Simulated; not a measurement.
# Zn started on a Ga site in wurtzite GaN, 96 atoms, charge −1

All numbers come from an electronic-structure code (PAW, plane waves, no spin–orbit coupling) at the single k point (¼, ¼, ¼) without its symmetry partners. The atoms were relaxed with PBEsol in a fixed cell; other functionals are single points on those atoms unless said otherwise. The valence top and gap of the host come from its small cell on a dense mesh, with the band extrema sought between the mesh points, lined up by the mean potential, PBEsol gap 1.87 eV, HSE06 gap 3.19 eV, r²SCAN gap 2.35 eV. The charge correction uses an assumed dielectric constant of 9.5.

Relaxed structure:

```
Ga N Zn
1.0
     9.54824    0.00000    0.00000
     0.00000   11.02535    0.00000
     0.00000    0.00000   10.37124
Ga N Zn
47 48 1
Direct
  0.16638 0.08359 0.25096
  0.16634 0.08366 0.75003
  0.99953 0.33389 0.25120
  0.99955 0.33374 0.74975
  0.49954 0.08342 0.25073
  0.49954 0.08373 0.74974
  0.33299 0.33340 0.25183
  0.33421 0.33400 0.75014
  0.16644 0.58313 0.25072
  0.16667 0.58301 0.74974
  0.99954 0.83319 0.25059
  0.99953 0.83305 0.75038
  0.83270 0.08360 0.25094
  0.83274 0.08363 0.75003
  0.66610 0.33339 0.25184
  0.66490 0.33398 0.75010
  0.49953 0.58323 0.25181
  0.49952 0.58200 0.75008
  0.33277 0.83306 0.25088
  0.33294 0.83309 0.75005
  0.83263 0.58312 0.25068
  0.83241 0.58302 0.74974
  0.66629 0.83305 0.25089
  0.66613 0.83308 0.75003
  0.99959 0.16737 0.49973
  0.99960 0.16692 0.00047
  0.33270 0.16807 0.49958
  0.33289 0.16667 0.00050
  0.16794 0.41576 0.49966
  0.16627 0.41653 0.00048
  0.99958 0.66579 0.50019
  0.99961 0.66627 0.00040
  0.66651 0.16809 0.49957
  0.66631 0.16668 0.00049
  0.49961 0.41664 0.99992
  0.33446 0.66626 0.49965
  0.33297 0.66666 0.00052
  0.16583 0.91667 0.50043
  0.16625 0.91673 0.00046
  0.83120 0.41574 0.49964
  0.83291 0.41653 0.00045
  0.66471 0.66619 0.49965
  0.66622 0.66666 0.00049
  0.49960 0.91686 0.49997
  0.49960 0.91676 0.00042
  0.83334 0.91665 0.50039
  0.83294 0.91673 0.00047
  0.99959 0.16686 0.18874
  0.99958 0.16673 0.68851
  0.33297 0.16607 0.18819
  0.33271 0.16653 0.68865
  0.16592 0.41693 0.18813
  0.16633 0.41657 0.68868
  0.99959 0.66668 0.18864
  0.99959 0.66656 0.68873
  0.66620 0.16607 0.18818
  0.66648 0.16649 0.68864
  0.49959 0.41668 0.18801
  0.49960 0.41665 0.69528
  0.33238 0.66690 0.18821
  0.33294 0.66692 0.68866
  0.16611 0.91673 0.18865
  0.16601 0.91663 0.68897
  0.83325 0.41693 0.18809
  0.83291 0.41659 0.68867
  0.66678 0.66690 0.18818
  0.66622 0.66692 0.68868
  0.49959 0.91639 0.18870
  0.49958 0.91667 0.68861
  0.83307 0.91671 0.18865
  0.83315 0.91662 0.68895
  0.16538 0.08242 0.43892
  0.16592 0.08319 0.93854
  0.99949 0.33389 0.43898
  0.99950 0.33327 0.93830
  0.49952 0.08320 0.43879
  0.49950 0.08319 0.93832
  0.32780 0.33052 0.43651
  0.33212 0.33286 0.93946
  0.16630 0.58343 0.43881
  0.16616 0.58335 0.93830
  0.99951 0.83261 0.43881
  0.99950 0.83314 0.93879
  0.83363 0.08243 0.43890
  0.83310 0.08318 0.93854
  0.67117 0.33054 0.43650
  0.66689 0.33285 0.93944
  0.49949 0.58891 0.43653
  0.49950 0.58414 0.93944
  0.33202 0.83435 0.43891
  0.33274 0.83355 0.93856
  0.83274 0.58343 0.43877
  0.83286 0.58335 0.93830
  0.66697 0.83432 0.43891
  0.66626 0.83355 0.93853
  0.49950 0.41673 0.50106
```

Chemical potentials μ are those of reference phases of the elements at zero temperature by the same functional (the usual solids, diamond for C, grey Sn, and the molecules H2, N2, O2, F2, Cl2, Br2 and S8).

| functional | E(defect) − E(host) − Σ nμ + q·E_VBM (eV) | monopole (eV) | alignment (eV) | formation energy at E_F = VBM (eV) | moment (μB) | wall time, shared host |
| --- | --- | --- | --- | --- | --- | --- |
| PBEsol | 2.51 | 0.21 | 0.01 | 2.73 | 0 (no spin) | 9.4 s on NVIDIA GB300 (relaxation) |
| HSE06 | 3.26 | 0.21 | 0.02 | 3.49 | 0 (no spin) | 62 s on NVIDIA GB300 |
| r²SCAN | 2.66 | 0.21 | 0.02 | 2.89 | 0 (no spin) | 7.2 s on NVIDIA GB300 |

HSE06 one-electron levels near the gap (the ten most localised at most), from the host's valence top, not corrected for the charge's images:

| level (eV) | spin | filling | atoms sharing it | element of the atom with most weight |
| --- | --- | --- | --- | --- |
| -0.28 | both | 2.00 | 13.4 | N |
| -0.10 | both | 2.00 | 28.9 | spread |
| -0.01 | both | 2.00 | 25.2 | N |

r²SCAN one-electron levels near the gap (the ten most localised at most), from the host's valence top, not corrected for the charge's images:

| level (eV) | spin | filling | atoms sharing it | element of the atom with most weight |
| --- | --- | --- | --- | --- |
| -0.20 | both | 2.00 | 11.9 | N |
| -0.05 | both | 2.00 | 23.2 | N |
| 0.04 | both | 2.00 | 19.9 | N |

All elements are taken at their own reference at once; growth conditions shift these energies, within the limits that competing phases set.

One k point and a cell of this size can leave errors of several tenths of an eV in such numbers.
